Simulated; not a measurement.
All numbers below come from DFT PBE, scalar-relativistic, plane waves, PAW. All cells share a 420 eV cutoff and Γ-centred k meshes spaced at most about 0.3 Å⁻¹ (about 0.25 or finer for metals, 2π included). No spin polarisation in the final relaxations.

These are static total energies at zero pressure.

Two forms of Sc₂GaN₃ were relaxed alike.

A.

```
CELL_PARAMETERS angstrom
5.47432 0.00000 0.00000
-2.73716 4.74090 0.00000
0.00000 0.00000 3.02646
ATOMIC_POSITIONS crystal
Sc 0.33333 0.66667 0.00000
Sc 0.66667 0.33333 0.00000
Ga 0.00000 0.00000 0.50000
N 0.50000 0.00000 0.50000
N 0.00000 0.50000 0.50000
N 0.50000 0.50000 0.50000
```

B.

```
CELL_PARAMETERS angstrom
2.83465 1.63659 2.82127
-2.83465 1.63659 2.82127
0.00000 -3.27317 2.82127
ATOMIC_POSITIONS crystal
Sc 0.19068 0.19068 0.19068
Sc 0.80932 0.80932 0.80932
Ga 0.50000 0.50000 0.50000
N 0.00000 0.50000 0.50000
N 0.50000 0.50000 0.00000
N 0.50000 0.00000 0.50000
```

Task: Which would you expect to be lower, and how large is the difference?

Result: A is lower, by 84 meV/atom. A has space group P6/mmm (No. 191), 13.1 Å³/atom and no gap on its mesh; B has space group R-3m (No. 166), 13.1 Å³/atom and no gap. Counting N atoms around Ga and Sc (those within 1.25 times the shortest such distance or 1.15 times the sum of covalent radii; the shortest distance is added where it is long for a bond), A has Sc 6, Ga 6 from 2.7 Å and B has Sc 3, Ga 6. In A, Sc is surrounded by 6 N at 2.19 Å and 5 Sc at 3.03–3.16 Å; around Ga lie 6 N at 2.74 Å and 2 Ga at 3.03 Å; N has 4 Sc at 2.19 Å, 2 Ga at 2.74 Å and 4 N at 2.74 Å. In B, around Sc lie 3 N at 2.03 Å and 1 Ga at 2.62 Å; around Ga lie 6 N at 2.16 Å and 2 Sc at 2.62 Å; N is surrounded by 2 Sc at 2.03 Å and 2 Ga at 2.16 Å. Both come from invented guesses. A third cell relaxed alike, in P-3m1, lies 0.68 eV/atom below the lower of the two.

Cells relaxed within their symmetry can be saddle points.

Cost: 3 of the runs behind this (PBE cell relaxation; inputs of 6 atoms) took 32 s to 1.9 min of wall time each, on one thread of Arm Neoverse V2. Launch command: `dft run input.yaml --threads 1 --pin off --max-ram 2560MiB --backend cpu --events-out ev --progress --plain --runs-dir out`. The hosts were shared, so the times are rough. The program was a development build.
